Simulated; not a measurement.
# ZnSnN2: the band gap up the ladder of functionals

One table from this session's results is given with a row withheld; the runs are named, their logs left out.

Program: an electronic-structure code. PAW datasets, plane waves. Simulation only: spin-unpolarised, and no claim that this is the phase found in nature.

### The system as given

The cell was relaxed beforehand with r2SCAN.

Space group Pmn2_1 (No. 31), orthorhombic; a = 3.395 Å, b = 6.785 Å, c = 4.720 Å in the conventional setting, 13.59 Å³ an atom. Zn has 4 N at 2.01–2.20 Å; N has 1 Sn at 2.01 Å and 3 Zn at 2.01–2.02 Å; Sn has 4 N at 2.01–2.12 Å; N has 3 Sn at 2.10–2.12 Å and 1 Zn at 2.20 Å.

The structure in full:

Space group Pmn2_1 (No. 31). a = 3.395 Å, b = 6.785 Å, c = 4.720 Å, α = 90.00°, β = 90.00°, γ = 90.00°
| atom | site | symmetry | x | y | z |
| --- | --- | --- | --- | --- | --- |
| Zn | 2a | m.. | 0.0000 | 0.6104 | 0.9876 |
| N | 2a | m.. | 0.5000 | 0.6189 | 0.7578 |
| Sn | 2a | m.. | 0.0000 | 0.1426 | 0.0070 |
| N | 2a | m.. | 0.5000 | 0.1212 | 0.7476 |

The first run:

Contents of input.yaml:

```yaml
crystal:
  lattice:
    - [3.3953916129, 0.0, 0.0]
    - [0.0, 6.7850063764, 0.0]
    - [0.0, 0.0, 4.719855415]
  atoms:
    - { symbol: Zn, position: [0.0, 0.6104202118, -0.0124241711] }
    - { symbol: "N", position: [0.5, 0.6188683356, 0.7577943987] }
    - { symbol: Zn, position: [0.5, 0.3895797882, 0.4875758289] }
    - { symbol: "N", position: [0.0, 0.3811316644, 0.2577943987] }
    - { symbol: Sn, position: [0.0, 0.1425674945, 0.0070244326] }
    - { symbol: "N", position: [0.5, 0.1211924027, 0.7476053399] }
    - { symbol: Sn, position: [0.5, 0.8574325055, 0.5070244326] }
    - { symbol: "N", position: [0.0, 0.8788075973, 0.2476053399] }
kpoints:
  mp_grid: { grid: [8, 4, 6] }
  band_path:
    path:
      - [[0.0, 0.0, 0.0], [0.5, 0.0, 0.0], [0.5, 0.5, 0.0], [0.0, 0.5, 0.0], [0.0, 0.0, 0.0], [0.0, 0.0, 0.5], [0.5, 0.0, 0.5], [0.5, 0.5, 0.5], [0.0, 0.5, 0.5], [0.0, 0.0, 0.5]]
      - [[0.5, 0.0, 0.0], [0.5, 0.0, 0.5]]
      - [[0.0, 0.5, 0.0], [0.0, 0.5, 0.5]]
      - [[0.5, 0.5, 0.0], [0.5, 0.5, 0.5]]
    npoints: 10
hamiltonian:
  xc: pbe
scf:
  occupations: { method: fermi_dirac, width: 0.02 }
  n_extra_bands: 6
output:
  forces: true
  stress: true
  eigenvalues: true
```

Started as:

```
dft run input.yaml --threads 2 --pin off --max-ram 20275MiB --backend cpu --events-out ev --progress --plain --runs-dir out
```

Among the steps run: Band structure with PBE; r2SCAN; Single point with HSE06; PBE+SOC.

One table of the session follows, with a row left open; its other results are not shown here.

```
  level  gap (eV)
    PBE     -0.06
 r2SCAN     -0.07
  HSE06         ?
PBE+SOC     -0.06
```

**Question.** Estimate the row for HSE06.

As computed: gap (eV): 0.29. In the column «gap (eV)» it is the highest.

Meshes: PBE 8×4×6, r2SCAN 8×4×6, HSE06 4×2×4, PBE+SOC 8×4×6

Caveats from the session: Warnings in the runs' records: stress exchange threshold loose, stress scf threshold loose.

Run times: 4 timed runs behind this (inputs of 8 atoms) took 18 to 58 s of wall time each, on 2 threads of AMD EPYC 7R13 (Zen 3), plus one NVIDIA H100 GPU for 2 of the runs. For example: PBE band structure, 18 s on 2 threads; r2SCAN single point, 26 s on 2 threads; HSE06 single point, 58 s on one NVIDIA H100 GPU, with 2 threads. Each time covers all that its run computed. The hosts were shared, and the program was a development build.
